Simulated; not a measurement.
## 4 guesses for ZrIn2Se3 and where they end

Theory: DFT PBE, scalar-relativistic, plane waves, PAW. All cells share a 420 eV cutoff and Γ-centred k meshes spaced at most about 0.3 Å⁻¹ (about 0.25 or finer for metals, 2π included). Collinear spin in cells that started with moments and kept them past the coarse steps, no spin elsewhere.

Each guess was relaxed in cell and atoms at zero pressure, within the symmetry of its start. All energies are static (0 K, no zero-point motion). Coordination counts Se atoms around In and Zr (those within 1.25 times the shortest such distance or 1.15 times the sum of covalent radii; a plus sign parts nearer from farther groups; the shortest distance is added where it is long for a bond).

```csv
guess,made from,start group,V start (Å³/atom),end group,V end (Å³/atom),coordination at the end,gap on mesh (eV),largest moment (μB),E over the lowest end (meV/atom)
1,PrB2Ir3 type,P6/mmm,24.0,P6/mmm,27.9,"Zr 12 from 4.1 Å, In 6",0,1.5,919
2,Li3Tl2Cd type,P4/mmm,24.3,P4/mmm,23.2,"Zr 8, In 4+4",0,-,0
3,Li3MnAs2 type,P-4m2,29.0,?,?,?,?,?,?
4,Hf2SiAs3 type,P-4m2,21.9,P-4m2,23.6,"Zr 4, In 5+2",0,-,205
```

Guess 3 as it starts:

```
Zr In Se
1.0
     4.96070    0.00000    0.00000
     0.00000    4.96070    0.00000
     0.00000    0.00000    7.06441
Zr In Se
1 2 3
Direct
  0.00000 0.00000 0.50000
  0.00000 0.50000 0.26791
  0.50000 0.00000 0.73209
  0.50000 0.50000 0.00000
  0.00000 0.00000 0.00000
  0.50000 0.50000 0.50000
```

Question: Fill in the missing row: what does this guess relax into, and where does it rank?

Answer: It ends in space group P-4m2 (No. 115), with a = 3.895 Å, c = 10.493 Å, 26.5 Å³/atom and no gap, without spin. It lies 0.44 eV/atom over the lowest end, above guess 4 and below guess 1. Counting Se atoms around In and Zr, this end has Zr 4, In 6 from 3.2 Å and the lowest (guess 2) has Zr 8, In 4+4.

```yaml
crystal:
  lattice:
    - [3.89535, 0.00000, 0.00000]
    - [0.00000, 3.89535, 0.00000]
    - [0.00000, 0.00000, 10.49253]
  atoms:
    - { symbol: Zr, position: [0.00000, 0.00000, 0.50000] }
    - { symbol: In, position: [0.00000, 0.50000, 0.23853] }
    - { symbol: In, position: [0.50000, 0.00000, 0.76147] }
    - { symbol: Se, position: [0.50000, 0.50000, 0.00000] }
    - { symbol: Se, position: [0.00000, 0.00000, 0.00000] }
    - { symbol: Se, position: [0.50000, 0.50000, 0.50000] }
```

Formation energies are uncorrected and refer to the elements' standard structures at the same level.

Question: Is the lowest end bound against the elements?

Answer: Yes: its formation energy is −0.62 eV/atom. It lies below the elements, which doesn't yet make it stable against other compounds or structures.

The reference form of Se is held partly by dispersion forces, which this level lacks. Another magnetic order may lie lower. Cells relaxed within their symmetry can be saddle points. A lower structure may well exist outside this small set. Some structure types and database cells were kept out of the candidates from the start, so a known form may be missing.

Run times: 4 of the runs behind this (PBE cell relaxation; inputs of 6 atoms) took 2.3 to 7.3 min of wall time each, on one thread of Arm Neoverse V2. Launch command: `dft run input.yaml --threads 1 --pin off --max-ram 2560MiB --backend cpu --events-out ev --progress --plain --runs-dir out`. The hosts were shared, and the program was a development build.
